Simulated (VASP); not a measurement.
# KI: on-the-fly training of a machine-learned force field

KI, Fm-3m (no. 225), 24 atoms in the cell. PBE, machine-learned force field (on-the-fly training); PAW potentials I, K_pv (PBE set).

Atoms in the training cell: 24; Temperature the field is meant for (K): 300; Ensemble of the training: NVT, Langevin, temperature ramp.

## Input

INCAR:
```
SYSTEM = KI
ALGO = Normal ; EDIFF = 1E-6
ENCUT = 230 ; GGA = PE
IBRION = 0 ; ISIF = 2
ISMEAR = 0 ; ISYM = 0
KPAR = 2 ; LANGEVIN_GAMMA = 10 10
LASPH = .True. ; LCHARG = .False.
LREAL = Auto ; LWAVE = .False.
MDALGO = 3 ; ML_LMLFF = .True.
ML_MB = 1200 ; ML_MCONF = 600
ML_MODE = train ; NCORE = 2
NELM = 80 ; NELMIN = 4
NSW = 3000 ; NWRITE = 0
POTIM = 2 ; PREC = Normal
RANDOM_SEED = 441435 0 0 ; SIGMA = 0.05
TEBEG = 150 ; TEEND = 390
```

KPOINTS:
```
k-points
0
Monkhorst-Pack
  2 2 1
```

POSCAR:
```
KI
1.0
    0.000000000000      7.065550000000      7.065550000000
    7.065550000000      0.000000000000      7.065550000000
   10.598325000000     10.598325000000      0.000000000000
I K
12 12
Direct
    0.246727264576      0.251163671398      0.161350933887
    0.253504218470      0.247427398171      0.504095322717
    0.252193513892      0.254164766248      0.827428135696
    0.238980293405      0.750546393146      0.175557355982
    0.261723786832      0.739999072172      0.501242285294
    0.252060190684      0.738061801460      0.831486045936
    0.747571182282      0.246371426248      0.165523144835
    0.744879822376      0.250114781656      0.503056304906
    0.744808022486      0.241239574335      0.841492688212
    0.746190647064      0.752338934711      0.163653957831
    0.755401801982      0.744276475794      0.496515932626
    0.745160550482      0.751475037713      0.830627036053
   -0.000165991800      0.002074851542     -0.007561544056
    0.012721870321     -0.006636673931      0.331477450906
    0.004960246269     -0.014315922424      0.664900431388
   -0.008397881336      0.491512318670      0.005845600133
    0.003989638560      0.504179581375      0.329225477331
    0.003483872916      0.487183751574      0.668522340647
    0.503989281853      0.008313210853     -0.007417668405
    0.510637964980     -0.005186870197      0.340008055646
    0.497406055891     -0.002557345197      0.673155297156
    0.504347290229      0.492285237188      0.004746725128
    0.501694957227      0.503478453133      0.332083210034
    0.501931604540      0.500126676234      0.664516368254
```

Commands:
```
cat potpaw_PBE.64/I/POTCAR potpaw_PBE.64/K_pv/POTCAR > POTCAR
# POSCAR: the crystal's sites, moved at random by about 0.06 A along each axis
mpirun -np 4 vasp_std > vasp.out
cp ML_ABN ../ML_AB.train
```

## Result

- MD steps with a DFT calculation: 117
- MD steps: 3000
- Force error on the training data while learning (meV/Å): 5.2
- Energy error on the training data while learning (meV/atom): 0.116
- Last threshold of the force error (eV/Å): 0.0051

Errors on the training data as learning went on:

| MD step | Energy (meV/atom) | Forces (meV/Å) | Stress (kbar) |
|---|---|---|---|
| 1 | 1.291 | 3.7 | 5.46 |
| 9 | 0.021 | 8.6 | 0.06 |
| 11 | 0.017 | 8.9 | 0.07 |
| 13 | 0.017 | 8.4 | 0.07 |
| 15 | 0.020 | 8.4 | 0.06 |
| 26 | 0.021 | 8.4 | 0.04 |
| 87 | 0.183 | 9.4 | 0.05 |
| 101 | 0.194 | 9.1 | 0.06 |
| 201 | 0.197 | 8.5 | 0.07 |
| 372 | 0.098 | 7.4 | 0.06 |
| 675 | 0.113 | 7.0 | 0.08 |
| 1059 | 0.097 | 5.7 | 0.08 |
| 1515 | 0.091 | 5.1 | 0.08 |
| 1924 | 0.119 | 5.4 | 0.08 |
| 2074 | 0.107 | 5.1 | 0.08 |
| 2318 | 0.119 | 5.3 | 0.08 |
| 2685 | 0.113 | 5.2 | 0.09 |
| 3000 | 0.116 | 5.2 | 0.08 |

DFT calculations in each fifth of the run: 48, 13, 18, 21, 17.

ML_LOGFILE:
```
ML_LOGFILE 0.2.5

* MEMORY INFORMATION ********************

Estimated memory consumption for ML force field generation (MB):

Persistent allocations for force field  :    338.4
|
|-- CMAT for basis  :     51.5
|-- SINV for basis  :     12.9
|-- FMAT for basis  :    242.8
|-- DESC for basis  :      5.9
|-- DESC product matrix  :      6.6

Persistent allocations for ab initio data     :      1.3
|
|-- Ab initio data  :      1.3
|-- Ab initio data (new)  :      0.1

Temporary allocations for sparsification  :    124.8
|
|-- SVD matrices  :    124.7

Other temporary allocations  :     39.1
|
|-- Descriptors  :      6.6
|-- Regression  :     29.8
|-- Prediction  :      2.7

Total memory consumption  :    516.3

********************

* MACHINE LEARNING SETTINGS ********************

General settings
------------------------------------------------------------
Machine learning operation mode in strings (supertag)  :         train (I) ML_MODE
Machine learning operation mode  :             0     ML_ISTART
Machine learning force field type  :        kernel     ML_TYPE
Controls the verbosity of the output at each MD step when machine learning is used  :             1     ML_OUTPUT_MODE
[... 400 lines left out ...]

Program part                                         system clock (sec)       cpu time (sec)
---------------------------------------------------|--------------------|-------------------
Setup (file I/O, parameters,...)                   |              0.259 |              0.242
Descriptor and design matrix                       |              6.329 |              6.066
Sparsification of configurations                   |              0.674 |              0.608
Regression                                         |              1.119 |              1.034
Prediction                                         |             22.444 |             21.426
---------------------------------------------------|--------------------|-------------------
TOTAL                                              |             30.825 |             29.376

********************
```

Limits: These errors are on the data that the field was fitted to, not on fresh structures.

VASP 6.6.1 took 1462 s on 4 cores (AMD EPYC 9R45 (Zen 5)), a shared host.
